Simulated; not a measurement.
## Two states of VFeGe

```yaml
crystal:
  lattice:
    - [-0.04394, 3.72097, -0.04663]
    - [4.98626, -1.92017, 0.03299]
    - [-1.16263, 1.93765, -4.85030]
  atoms:
    - { symbol: Fe, position: [0.12159, 0.72000, 0.43160] }
    - { symbol: Ge, position: [0.82854, 0.21694, 0.62111] }
    - { symbol: V, position: [0.38772, 0.66735, 0.81664] }
    - { symbol: V, position: [0.61663, 0.37481, 0.26190] }
    - { symbol: Fe, position: [0.09502, 0.13943, 0.83360] }
    - { symbol: Ge, position: [0.91654, 0.89005, 0.21693] }
```

Method: PBE; PAW, plane waves to 420 eV, 5×4×4 (shifted by 0, 0.5, 0 steps) mesh, fermi-dirac occupations (width 0.1 eV), atoms fixed.

State A: Fe1 up, V3 up, V4 down, Fe5 down (collinear spin). State B: Fe1 up, V3 down, V4 down, Fe5 up (collinear spin).

Question: Compare the two self-consistent states.

Answer: State B is lower by 5.3 meV an atom at zero smearing. So small a gap isn't resolved on this mesh where a state is a metal.

```csv
state,free energy (meV/atom),largest moment in a small sphere (μB),net moment (μB/cell),gap on mesh (eV),pressure (GPa),largest force (eV/Å)
A,5.5,1.29,0.03,metal,0.6,6.55
B,0.0,1.39,1.07,metal,1.3,6.59
```

Origin: a cell with a point defect, so it need not be a known compound. Caveats: the k mesh is coarse if the cell is a metal; atoms or cell far from equilibrium.

Cost: of two timed runs behind this (inputs of 6 atoms), the shorter took 2 min of wall time and the longer 2.2 min, on one thread (processor not recorded). The program was a development build.
